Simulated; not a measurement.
**What DFT gives for YbSe**

```
Yb Se
1.0
     0.04392    2.88955    2.97265
     2.83154    0.05910    2.95747
     2.95734    3.00017   -0.06670
Yb Se
1 1
Direct
  0.99986 0.99162 0.00098
  0.52218 0.46981 0.51256
```

Single point with PBE, no spin polarisation. Cutoff 420 eV, PAW datasets, 5×6×5 (shifted by 0.5, 0.5, 0 steps) k mesh, fermi-dirac filling (width 0.1 eV).

Metal or insulator?

Counting bands on this mesh leaves a gap of 0.12 eV, but it is narrow, so a finer mesh and a narrower smearing would have to settle it.

Which atom feels the largest force, and which way?

The largest is on Se2 (and as large on other atoms): 0.44 eV/Å, components (0.12, -0.42, 0.00). It makes 161° with the line to a nearest neighbour, Yb1 at 2.82 Å, pointing away from it.

What do density and ELF say about some of the short contacts?

Yb–Se at 2.82 Å: least valence density 0.26 e/Å³ and ELF 0.17 there. These are pseudo-fields; inside the PAW spheres they differ from the all-electron ones.

Is the cell too large or too small?

The pressure is 0.4 GPa (compression positive), so with the atoms held at these fractions the cell is close to zero pressure. The principal stresses -2.9, 0.5, 3.8 GPa differ, so its shape would change too.

How is the charge shared?

Bader charges in e: Yb +1.44, Se -1.44. In the mean Yb gives up most and Se takes most.

Origin: a cell with some sites substituted, so it need not be a known compound. Caveats: no spin polarisation, so a magnetic state may lie lower; the k mesh is coarse if the cell is a metal; the gap is not wide against the smearing; f levels without a U or exact exchange are poorly placed.

The run behind this (2 atoms in its input) needed 33 s on one thread (processor not recorded). The program was a development build.
